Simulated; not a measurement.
**FeCl₂, settings compared**

The command:

```bash
dft run input.yaml --threads 1 --pin off --max-ram 2560MiB --backend cpu --events-out ev --progress --plain --runs-dir out
```

Input:

```yaml
crystal:
  lattice:
    - [3.573236, 0.0, 0.0]
    - [-1.786618, 3.094518, 0.0]
    - [0.0, 0.0, 5.892311]
  atoms:
    - { symbol: Fe, position: [0.0, 0.0, 0.0] }
    - { symbol: Cl, position: [0.6667, 0.3333, 0.2381] }
    - { symbol: Cl, position: [0.3333, 0.6667, 0.7619] }
  symmetry: { tolerance: 0.0003 }
kpoints:
  mp_grid: { grid: [6, 6, 3], shift: [0, 0, 0] }
magnetization:
  spin_polarized: false
scf:
  occupations: { method: fermi_dirac }
hamiltonian:
  pseudopotentials: { kind: paw }
  xc: r2scan
basis:
  ecutwfc: 500
output:
  forces: true
  stress: true
  eigenvalues: true
relax:
  max_steps: 40
  cell: {}
```

Origin of the cell: a known structure type with other elements, at an estimated volume, so it need not be a known compound.

The smearing width isn't typed, so it takes its default of 0.1 eV.

Output of this run (shortened):

```
SCF iter   1: F=—  HF=-6654.370667 eV  Δρ=1.56e-2  dr2=8.24e-2  dr2_τ=1.14e-1
SCF iter   2: F=—  HF=-6654.501041 eV  Δρ=1.16e-2  dr2=3.35e-2  dr2_τ=2.44e-3
SCF iter   3: F=—  HF=-6654.505115 eV  Δρ=6.28e-3  dr2=2.06e-2  dr2_τ=7.76e-4
SCF iter   4: F=—  HF=-6654.505097 eV  Δρ=1.01e-3  dr2=3.40e-4  dr2_τ=5.60e-5
SCF iter   5: F=—  HF=-6654.505340 eV  Δρ=4.74e-4  dr2=1.49e-4  dr2_τ=6.40e-6
SCF iter   6: F=—  HF=-6654.505347 eV  Δρ=1.09e-4  dr2=1.68e-5  dr2_τ=3.38e-7
SCF iter   7: F=—  HF=-6654.505353 eV  Δρ=3.71e-5  dr2=6.62e-7  dr2_τ=3.31e-8
SCF iter   8: F=—  HF=-6654.505354 eV  Δρ=1.38e-5  dr2=1.35e-7  dr2_τ=8.87e-9
SCF iter   9: F=-6654.505354 eV  HF=-6654.505354 eV  Δρ=5.83e-6  dr2=1.41e-8  dr2_τ=2.27e-10
relax step   1: F+E_penalty+E_count = -6654.505354 eV  Δ(F+E_penalty+E_count) = +0.000e0 eV  max|allowed force component| = 1.611e0 eV/Å  Δτ_max = 0.0000 Å  P = -10.494 GPa  Ω = 65.154 Å³  (9 […]
relax step   2: F+E_penalty+E_count = -6654.973859 eV  Δ(F+E_penalty+E_count) = -4.685e-1 eV  max|allowed force component| = 1.031e-1 eV/Å  Δτ_max = 0.1933 Å  P = -4.003 GPa  Ω = 63.151 Å³  e […]
relax step   3: F+E_penalty+E_count = -6655.046701 eV  Δ(F+E_penalty+E_count) = -7.284e-2 eV  max|allowed force component| = 2.168e-1 eV/Å  Δτ_max = 0.0188 Å  P = +1.870 GPa  Ω = 57.680 Å³  e […]
relax step   4: F+E_penalty+E_count = -6655.054573 eV  Δ(F+E_penalty+E_count) = -7.872e-3 eV  max|allowed force component| = 5.192e-3 eV/Å  Δτ_max = 0.0092 Å  P = -0.250 GPa  Ω = 58.829 Å³  e […]
relax step   5: F+E_penalty+E_count = -6655.055069 eV  Δ(F+E_penalty+E_count) = -4.967e-4 eV  max|allowed force component| = 1.133e-2 eV/Å  Δτ_max = 0.0072 Å  P = -0.037 GPa  Ω = 58.404 Å³  e […]
relax step   6: F+E_penalty+E_count = -6655.055172 eV  Δ(F+E_penalty+E_count) = -1.024e-4 eV  max|allowed force component| = 1.838e-3 eV/Å  Δτ_max = 0.0018 Å  P = -0.010 GPa  Ω = 58.282 Å³  e […]
relax step   7: F+E_penalty+E_count = -6655.055231 eV  Δ(F+E_penalty+E_count) = -5.889e-5 eV  max|allowed force component| = 9.301e-4 eV/Å  Δτ_max = 0.0024 Å  P = +0.003 GPa  Ω = 58.160 Å³  e […]
relax step   8: F+E_penalty+E_count = -6655.053569 eV  Δ(F+E_penalty+E_count) = +1.662e-3 eV  max|allowed force component| = 9.903e-4 eV/Å  Δτ_max = 0.0000 Å  P = -0.025 GPa  Ω = 58.160 Å³  stress off target by 3.03e-2 GPa […]
SCF 8 converged in 7 iterations: F = -6655.053569 eV  dr2 = 4.49e-12
basis re-selected at this cell: Δ(F+E_penalty+E_count) = +1.662e-3 eV, ΔP = -0.027 GPa vs the last step (what re-selecting the basis moved, of the pressure what is left beyond the Pulay corre […]
SCF converged after 7 iterations
Free energy (F): -6655.053569 eV
Harris-Foulkes:  -6655.053569 eV  (|F-HF|=9.09e-13)
Internal energy: -6655.053211 eV  (E = F + TS)
E sigma→0 (E₀):  -6655.053390 eV
Entropy (-TS):   -0.000358 eV (-0.119 meV/atom)
Fermi energy:    7.613130 eV
--- Per-component energies (eV) ---
  E_band       = -427.184294
  E_kinetic    = 672.984320
  E_local      = -4537.831096  (includes V_loc(G=0)·N_el)
  E_nonlocal   = 283.451042
  E_hartree    = 1938.363227
  E_xc         = -320.472694
  E_vxc        = -434.935775  (∫ρ·V_xc dr)
  E_paw        = -2713.249128  (= ΣΔE_a)
  E_vpaw       = -312.903755  (= ΣTr[D̂ρ^β])
  E_aug_tail   = 0.000339  (compensation charges beyond the density's cutoff)
  E_vtau       = 25.324316  (kinetic-family band-sum trace: ∫τ·v_τ [+ j·A + Jᵃ·Aᵃ] dr)
  E_ewald      = -1977.736933
  E_core_change = -0.562289  (= ΣΔE_core)
  E_smearing   = -0.000358  (= −TS)
  Σ components = -6655.053569   (vs F -6655.053569, Δ=0.00e0)
--- Forces (eV/Å), atoms counted from 1 ---
  atom   1  Fe     0.000000    -0.000000     0.000000
  atom   2  Cl     0.000000    -0.000000     0.000990
  atom   3  Cl    -0.000000     0.000000    -0.000990
  max |Σ_I F_I| component: 2.17e-19 eV/Å
--- Stress (GPa, compression-positive) ---
       -0.030310      -0.000000       0.000000
       -0.000000      -0.030310      -0.000000
        0.000000      -0.000000      -0.013283
  P = ⅓ Tr σ = -0.0246 GPa (-0.246 kbar)
--- Relaxed structure (7 steps of the walk, 7 accepted, 1 SCFs on fresh bases) ---
  F+E_penalty+E_count = -6655.053569 eV   max|allowed force component| = 9.903e-4 eV/Å   (the final SCF, on the basis selected at the relaxed cell)
  cell:  # Å, volume = 58.1600 Å³
    - [3.380926, 0.0, -1.500e-17]
    - [-1.690463, 2.927968, 7.501e-18]
    - [-2.473e-17, 0.0, 5.875197]
  atoms:
    - { symbol: Fe, position: [0.0, 0.0, -1.472e-19] }
    - { symbol: Cl, position: [0.666667, 0.333333, 0.211979] }
    - { symbol: Cl, position: [0.333333, 0.666667, 0.788021] }
```

The same input was run again with these changes:

1. `scf.mixing.preconditioner` default → kerker
2. `magnetization` { spin_polarized: false } → { spin_polarized: true } (starts: flip); typed moments: none
3. `scf.convergence.dr2_threshold` default → 1.0e-08
4. `magnetization` { spin_polarized: false } → default; `crystal.atoms[0].spin` default → 2.0; `scf.max_iter` default → 50; typed moments: Fe1 2

| run | end | SCF iterations | volume (Å³/atom) | max force component (eV/Å) | gap on mesh (eV) | moment (μB) | ΔE(σ→0) (meV/atom) |
| --- | --- | --- | --- | --- | --- | --- | --- |
| base | converged | 62 | 19.39 | 0.001 | 1.73 | – | 0 |
| 1 | converged | 69 | 19.39 | 0.001 | 1.73 | – | 0.00 |
| 2 | converged | 62 | 22.01 | 0.000 | none | 4.00 | -359.98 |
| 3 | converged | 66 | 19.39 | 0.001 | 1.73 | – | 0.00 |
| 4 | input refused | 0 | – | – | – | – | – |

Energies are compared only where functional, datasets, charge and starting cell are the same.

Run 2 relaxed to another structure than the base run, so its differences aren't those of the setting alone.

Caveats of the base run: the relaxation held the start's symmetry, so the end may be a saddle point.

Run 2: one start, so the magnetic state may not be the lowest; spin is on but no moment was typed; the k mesh is coarse if the cell is a metal.

The base run ran for 14 s of wall time on 1 CPU thread(s) of a shared host, from the program's own first density.
